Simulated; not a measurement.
**RaS (rocksalt): equation of state and elastic constants**

An exercise on one series of results from a longer session: the logs are not shown, and one member is left open.

Method: DFT PBE, scalar-relativistic, plane waves, PAW.

2 further runs of the same task are left out: 1 that didn't finish, 1 set aside as unsound or not needed.

## The structure to begin with

It takes space group Fm-3m (No. 225, cubic). The conventional cell has a = 6.625 Å, b = 6.625 Å, c = 6.625 Å, α = 90.00°, β = 90.00°, γ = 90.00°. Around Ra (site symmetry m-3m) lie 6 S at 3.31 Å. Around S (site symmetry m-3m) lie 6 Ra at 3.31 Å.

Coordinates:

```
Ra S
1.0
     0.00000    3.31270    3.31270
     3.31270    0.00000    3.31270
     3.31270    3.31270    0.00000
Ra S
1 1
Direct
  0.50000 0.50000 0.50000
  0.00000 0.00000 0.00000
```

An earlier run at PBE left this cell at 36.353 Å³/atom and 0.01 GPa (6×6×6 mesh).

Volume factors to run: 0.980, 1.020, 0.960, 1.040, 1.070, 1.100, 0.945.

Set-up of the first run:

Contents of input.yaml:

```yaml
crystal:
  lattice:
    - [0.0, 3.2904619879, 3.2904619879]
    - [3.2904619879, 0.0, 3.2904619879]
    - [3.2904619879, 3.2904619879, 0.0]
  atoms:
    - { symbol: Ra, position: [0.5, 0.5, 0.5] }
    - { symbol: S, position: [0.0, 0.0, 0.0] }
basis:
  ecutwfc: 600
  ecutrho_ratio: 5
kpoints:
  mp_grid: { grid: [6, 6, 6] }
hamiltonian:
  xc: pbe
scf:
  occupations: { method: gaussian, width: 0.05 }
output:
  forces: true
  stress: true
  eigenvalues: true
```

Command:

```bash
dft run input.yaml --threads 2 --pin off --max-ram 3072MiB --backend cpu --events-out ev --progress --plain --runs-dir out
```

Steps of the session up to this table: At 0.980 of the relaxed volume; At 1.020 of the relaxed volume; Scaling the volume by 0.960; Scaling the volume by 1.040; Scaling the volume by 1.070; Volume × 1.100; Volume × 0.945.

One of the session's tables, all rows but one given; the rest of the session is left out.

```
volume (Å³/atom)  energy (meV/atom)  pressure (GPa)  gap (eV)
          34.354              14.75            2.48      2.31
          34.899                  ?               ?         ?
          35.626               1.85            0.82      2.39
          36.353               0.00            0.01      2.44
          37.080               1.64           -0.72      2.47
          37.807               6.39           -1.37      2.49
          38.898              18.68           -2.22      2.51
          39.989              36.29           -2.94      2.48
```

Q: Estimate the row for volume (Å³/atom) = 34.899 from the others.

Worked estimate for «energy (meV/atom)». A straight line through the neighbours (34.354, 14.75) and (35.626, 1.85) gives 14.75 + (1.85 − 14.75) × (34.899 − 34.354) / (35.626 − 34.354) = 9.22; a parabola fitted to 3 rows on both sides gives 7.72.

The run gave: energy (meV/atom): 7.60; pressure (GPa): 1.73; gap (eV): 2.35. In «energy (meV/atom)» the line misses by +1.62 and the parabola by +0.12.

volume (Å³/atom), energy (meV/atom) and a bar:
```
    34.35       14.7 ############
    34.90        7.6 ######
    35.63        1.9 ##
    36.35        0.0 
    37.08        1.6 #
    37.81        6.4 #####
    38.90       18.7 ###############
    39.99       36.3 ##############################
```

To keep in mind: Spin–orbit coupling is left out, though the cell holds Ra; in elements this heavy it can shift levels and gaps by tenths of an eV.

Wall times with 2 atoms in the input, where recorded: PBE single point (8 runs), 1.1 to 8 s each; PBE elastic-constant run, 10 s. They ran on 2 threads of Arm Neoverse V2. The times give a sense of scale, and aren't a controlled comparison. The hosts were shared, and the program was a development build.
